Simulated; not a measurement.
**YSi (CsCl type): how the settings move a single-point run**

Question: which choices in the input matter for YSi (CsCl type)?

Program: an electronic-structure code. Level of theory: reference: DFT PBE, scalar-relativistic, plane waves, PAW. These are calculated values, not measurements.

2 further runs of the same task are left out: 1 that didn't finish, 1 set aside as unsound or not needed. Runs told in other sessions of the task aren't counted.

## 1. The starting structure

Symmetry: Pm-3m, No. 221, cubic system. Conventional cell: a = 3.540 Å, b = 3.540 Å, c = 3.540 Å, α = 90.00°, β = 90.00°, γ = 90.00°. Around Y (site symmetry m-3m) lie 8 Si at 3.07 Å. Around Si (site symmetry m-3m) lie 8 Y at 3.07 Å.

Structure file:

```
CELL_PARAMETERS angstrom
3.54036 0.00000 0.00000
0.00000 3.54036 0.00000
0.00000 0.00000 3.54036
ATOMIC_POSITIONS crystal
Y 0.00000 0.00000 0.00000
Si 0.50000 0.50000 0.50000
```

## 2. Baseline

File input.yaml:

```yaml
crystal:
  lattice:
    - [3.5403574092, 0.0, 0.0]
    - [0.0, 3.5403574092, 0.0]
    - [0.0, 0.0, 3.5403574092]
  atoms:
    - { symbol: "Y", position: [0.0, 0.0, 0.0] }
    - { symbol: Si, position: [0.5, 0.5, 0.5] }
basis:
  ecutwfc: 420
  ecutrho_ratio: 4
kpoints:
  mp_grid: { grid: [10, 10, 10] }
hamiltonian:
  xc: pbe
scf:
  occupations: { method: gaussian, width: 0.05 }
output:
  forces: true
  stress: true
  eigenvalues: true
```

Run with:

```console
$ dft run input.yaml --threads 2 --pin off --max-ram 2662MiB --backend cpu --events-out ev --progress --plain --runs-dir out
```

## 3. Changing settings: basis.precision f64, xc revpbe, eigensolver.kind davidson

input.yaml: that of step 2 with these lines changed.

```diff
@@ -11,2 +11,3 @@
   ecutrho_ratio: 4
+  precision: f64
 kpoints:
@@ -14,5 +15,6 @@
 hamiltonian:
-  xc: pbe
+  xc: revpbe
 scf:
   occupations: { method: gaussian, width: 0.05 }
+  eigensolver: { kind: davidson }
 output:
@@ -20,2 +22 @@
   stress: true
-  eigenvalues: true
```

## 4. Variant: mp_grid.grid [7, 7, 7]

input.yaml: that of step 2 with these lines changed.

```diff
@@ -12,3 +12,3 @@
 kpoints:
-  mp_grid: { grid: [10, 10, 10] }
+  mp_grid: { grid: [7, 7, 7] }
 hamiltonian:
@@ -20,2 +20 @@
   stress: true
-  eigenvalues: true
```

## 5. Changed: basis.precision f64, eigensolver.kind davidson

input.yaml: that of step 2 with these lines changed.

```diff
@@ -11,2 +11,3 @@
   ecutrho_ratio: 4
+  precision: f64
 kpoints:
@@ -17,2 +18,3 @@
   occupations: { method: gaussian, width: 0.05 }
+  eigensolver: { kind: davidson }
 output:
@@ -20,2 +22 @@
   stress: true
-  eigenvalues: true
```

## 6. Changing settings: xc_grid 1, chi_scale 0.0

input.yaml: that of step 2 with these lines changed.

```diff
@@ -11,2 +11,3 @@
   ecutrho_ratio: 4
+  xc_grid: 1
 kpoints:
@@ -17,2 +18,3 @@
   occupations: { method: gaussian, width: 0.05 }
+  initial_density: { chi_scale: 0.0 }
 output:
@@ -20,2 +22 @@
   stress: true
-  eigenvalues: true
```

**Question.** What will these runs give? Wanted: for each run, ending; energy change; pressure; gap; force.

The runs gave:

| run | ending | energy change | pressure (GPa) | gap (eV) | force (eV/Å) | cycles | time |
| --- | --- | --- | --- | --- | --- | --- | --- |
| reference | converged | 0 | 0.0 | 0.00 | 0.00 | 6 | 0.86 s |
| 1: basis.precision f64, xc revpbe, eigensolver.kind davidson | converged | not comparable | 1.3 | 0.00 | 0.00 | 6 | 0.91 s |
| 2: mp_grid.grid [7, 7, 7] | converged | -17.5 meV/atom | -0.4 | 0.00 | 0.00 | 6 | 0.46 s |
| 3: basis.precision f64, eigensolver.kind davidson | converged | 0.0 meV/atom | 0.0 | 0.00 | 0.00 | 6 | 0.86 s |
| 4: xc_grid 1, chi_scale 0.0 | converged | 0.0 meV/atom | 0.0 | 0.00 | 0.00 | 7 | 0.94 s |

Residual by cycle in the longest SCF loop of each run; runs are numbered as in the table. The quantity is the density residual dr2, in eV.

| cycle | reference | run 1 | run 2 | run 3 | run 4 |
| --- | --- | --- | --- | --- | --- |
| 1 | 0.00904 | 0.0071 | 0.00148 | 0.00794 | 0.492 |
| 2 | 0.00145 | 0.00219 | 3.9e-4 | 0.00193 | 0.146 |
| 3 | 5.3e-5 | 1.4e-5 | 4.8e-5 | 3.0e-5 | 0.00181 |
| 4 | 5.7e-7 | 8.0e-6 | 2.3e-6 | 1.2e-5 | 1.9e-4 |
| 5 | 5.1e-8 | 2.8e-8 | 3.2e-8 | 1.9e-6 | 3.5e-6 |
| 6 | 1.7e-9 | 2.9e-9 | 7.8e-9 | 5.3e-8 | 1.9e-8 |
| 7 | - | - | - | - | 3.9e-10 |

**Reading.** Of the converged runs whose energies compare with the reference's, «mp_grid.grid [7, 7, 7]» moves the energy most (-17.5 meV/atom).

Run times: 5 timed runs behind this (inputs of 2 atoms) took 0.46 to 0.94 s of wall time each (median 0.86 s), on 2 threads of Arm Neoverse V2. For example: PBE single point, 0.86 s. The hosts were shared, and the program was a development build.
